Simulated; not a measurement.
# AcSb in the rocksalt structure

The computed numbers are results of PBE, scalar-relativistic (no spin polarisation) in a plane-wave PAW code at 600 eV, 10×10×10 k-mesh, Gaussian smearing of 0.05 eV; PAW files: the program's generated set soft_2.

```yaml
crystal:
  lattice:
    - [0.00000, 3.39638, 3.39638]
    - [3.39638, 0.00000, 3.39638]
    - [3.39638, 3.39638, 0.00000]
  atoms:
    - { symbol: Ac, position: [0.50000, 0.50000, 0.50000] }
    - { symbol: Sb, position: [0.00000, 0.00000, 0.00000] }
```

The structure was built from a prototype; whether the compound forms in it isn't claimed.

The geometry was relaxed with PBE and stays fixed; the gap of the first row includes a band path, the others are on their meshes. A negative pressure means that the level wants a smaller cell.

```
level    k-mesh  gap (eV)  P (GPa)  f electrons (Löwdin)  rough cost (core-min)
  PBE  10×10×10     metal      0.0                  0.38                      –
```

Question: One more run on this cell gave a gap of zero (metallic), a pressure of -3.2 GPa. Which level was it?
A. PBE with spin–orbit coupling (10×10×10)
B. PBEsol (10×10×10)
C. r²SCAN (10×10×10)
D. LDA (10×10×10)

Answer: D.

Question: One more run on this cell gave a gap of zero (metallic), a pressure of -0.3 GPa. Which level was it?
A. PBEsol (10×10×10)
B. LDA (10×10×10)
C. r²SCAN (10×10×10)
D. PBE with spin–orbit coupling (10×10×10)

Answer: D.

The levels offered and not asked for:
| level | k-mesh | gap (eV) | P (GPa) | f electrons (Löwdin) | rough cost (core-min) |
| --- | --- | --- | --- | --- | --- |
| PBEsol | 10×10×10 | metal | -2.1 | 0.38 | 0.4 |
| r²SCAN | 10×10×10 | 0.09 | 0.3 | 0.38 | 0.7 |

**Reading the ladder.**

To first order a pressure P at this geometry moves the equilibrium volume by ΔV/V ≈ P/B0, with B0 = 48 GPa from PBE's equation of state: PBE with spin–orbit coupling −0.27/48.2 = −0.6 %, about 39.0 Å³/atom; r²SCAN 0.30/48.2 = +0.6 %, about 39.4 Å³/atom; PBEsol −2.08/48.2 = −4.3 %, about 37.5 Å³/atom; LDA −3.20/48.2 = −6.6 %, about 36.6 Å³/atom (from 39.18). These are estimates, not relaxations, and those over 6 % overshoot where the cell shrinks, since it stiffens.

The pressures rise from LDA over PBEsol to PBE. The gradient terms favour an uneven density and so weaken the binding; PBEsol's are smaller than PBE's, and LDA has none.

Gaps under 0.15 eV aren't resolved from a metal at this smearing.

A gap on the mesh alone may close between its points.

Pressures are a third of the stress tensor's trace; costs are rough, on shared cores.
